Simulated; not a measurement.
PdPt$_{3}$S$_{8}$ (P2/m) at 2 levels of theory

One geometry, relaxed with PBE; plane waves with PAW potentials, scalar-relativistic. No spin polarisation. Gaps are the least over mesh and band path; pressure is positive in compression.

```
Pd Pt S
1.0
     6.18782    0.00000    0.00071
     0.00000    3.57278    0.00000
    -0.01202    0.00000   12.63633
Pd Pt S
1 3 8
Direct
  0.00000 0.00000 0.50000
  0.00000 0.00000 0.00000
  0.50000 0.50000 0.00000
  0.50000 0.50000 0.50000
  0.33350 0.00000 0.09731
  0.33438 0.00000 0.59734
  0.83351 0.50000 0.09730
  0.83269 0.50000 0.59736
  0.16731 0.50000 0.40264
  0.16649 0.50000 0.90270
  0.66562 0.00000 0.40266
  0.66650 0.00000 0.90269
```

```json
{"level": "PBE", "cutoff (eV)": "420", "k mesh": "6×8×2", "gap (eV)": "0.95", "pressure (GPa)": "0.0"}
```

Q: What comes out on the same cell with LDA?

A:
| level | cutoff (eV) | k mesh | gap (eV) | pressure (GPa) |
| --- | --- | --- | --- | --- |
| LDA | 420 | 6×8×2 | 0.86 | -5.6 |

Spin-orbit coupling matters for the bands of heavy elements and is left out. The cell holds layers, chains or molecules and no dispersion correction was added, so their binding is poorly described.

The structure comes from a generated guess; another structure or a mixture of phases may lie lower.

Wall-clock times with 12 atoms in the input, where recorded: PBE cell relaxation, 50 s; LDA single point, 65 s; PBE single point, 94 s. They ran on 4 threads of Intel Xeon at 2.7 GHz. The times give a sense of scale, and aren't a controlled comparison. The hosts were shared, and the program was a development build.
